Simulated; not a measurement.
Structure search for Mo2Ru3

Computed with DFT PBE, scalar-relativistic, plane waves, PAW. All cells share a 420 eV cutoff and Γ-centred k meshes spaced at most about 0.3 Å⁻¹ (about 0.25 or finer for metals, 2π included). No spin polarisation.

Energies over the elements count from the elements' standard structures at the same level, with no fitted energy shifts.

Temperature and zero-point effects are left out. The comparison covers the computed candidates alone. For metals, differences of a few meV/atom aren't resolved.

Invented guesses were relaxed alike, and ends that match in structure were merged. ΔE counts from the first row. Coordination counts all near atoms (those within 1.25 times the shortest distance at each site; a plus sign parts nearer from farther groups; a slash parts the counts of unlike sites). The ends were matched against large subsets of the Crystallography Open Database and the Materials Project, so a missing match doesn't prove that a structure is unreported.

```tsv
#	reached from	type and space group	atoms	Å³/atom	coordination	ΔE (meV/atom)	gap on mesh (eV)	in databases	checks
1	Mo and Ru ordered on hcp sites	P6_3/mmc (No. 194)	10	14.6	Mo 12, Ru 12	0	0.00	no match	-
2	Mo and Ru ordered on hcp sites	P-6m2 (No. 187)	10	14.6	Mo 12, Ru 12	8	0.00	no match	no imaginary mode at Γ (other wave vectors untested)
3	Mo and Ru ordered on hcp sites	P-3m1 (No. 164)	10	14.6	Mo 12, Ru 12	24	0.00	no match	-
4	Mo and Ru ordered on hcp sites	P-6m2 (No. 187)	10	14.6	Mo 12, Ru 12	58	0.00	no match	-
5	Mo and Ru ordered on hcp sites	P6_3/mmc (No. 194)	10	14.6	Mo 12, Ru 12	59	0.00	no match	-
6	Mo and Ru ordered on bcc sites	R-3m (No. 166)	5	14.9	Mo 8+6, Ru 14/8+6	253	0.00	no match	-
```

The lowest: Space group P6_3/mmc (No. 194), hexagonal, a = 2.765 Å, c = 22.014 Å. Mo is surrounded by 6 Ru at 2.70–2.74 Å and 6 Mo at 2.76 Å; Ru on a site of symmetry 3m has 3 Mo at 2.70 Å and 9 Ru at 2.70–2.76 Å; Ru on a site of symmetry -6m2 has 6 Mo at 2.74 Å and 6 Ru at 2.76 Å. Its energy over the elements is +0.05 eV/atom. A positive value: parting into the elements would lower its energy. An observed structure of this formula, if there is one, may be missing.

Space group P6_3/mmc (No. 194). a = 2.765 Å, b = 2.765 Å, c = 22.014 Å, α = 90.00°, β = 90.00°, γ = 120.00°
| atom | site | symmetry | x | y | z |
| --- | --- | --- | --- | --- | --- |
| Mo | 4f | 3m. | 0.3333 | 0.6667 | 0.6487 |
| Ru | 4f | 3m. | 0.3333 | 0.6667 | 0.0496 |
| Ru | 2c | -6m2 | 0.3333 | 0.6667 | 0.2500 |

The second: Space group P-6m2 (No. 187), hexagonal, a = 2.761 Å, c = 22.074 Å. Mo on its first site has 6 Ru at 2.73–2.75 Å and 6 Mo at 2.76 Å; around Mo on its second site lie 6 Ru at 2.73–2.74 Å and 6 Mo at 2.76 Å; around Ru on a site of symmetry -6m2 lie 12 Ru at 2.67–2.76 Å; Ru on a site of symmetry 3m has 9 Ru at 2.67–2.76 Å and 3 Mo at 2.73 Å; 2 more sites not described. Counting all near atoms, the first and the second both have Mo 12, Ru 12. Shaken at random and relaxed again, row 2 came back. Cells without such a test can be saddle points.

```cif
data_structure
_symmetry_space_group_name_H-M 'P 1'
_symmetry_Int_Tables_number 1
_cell_length_a 2.7606
_cell_length_b 2.7606
_cell_length_c 22.0739
_cell_angle_alpha 90.000
_cell_angle_beta 90.000
_cell_angle_gamma 120.000
_cell_volume 145.68
loop_
_atom_site_label
_atom_site_type_symbol
_atom_site_fract_x
_atom_site_fract_y
_atom_site_fract_z
_atom_site_occupancy
Mo1 Mo 0.00000 0.00000 0.19714 1
Mo2 Mo 0.00000 0.00000 0.39907 1
Mo3 Mo 0.00000 0.00000 0.60093 1
Mo4 Mo 0.00000 0.00000 0.80287 1
Ru1 Ru 0.00000 0.00000 0.00000 1
Ru2 Ru 0.33333 0.66667 0.09690 1
Ru3 Ru 0.33333 0.66667 0.29842 1
Ru4 Ru 0.33333 0.66667 0.50000 1
Ru5 Ru 0.33333 0.66667 0.70158 1
Ru6 Ru 0.33333 0.66667 0.90310 1
```

Some candidate types were left out of the draw beforehand, so a known form may be missing.
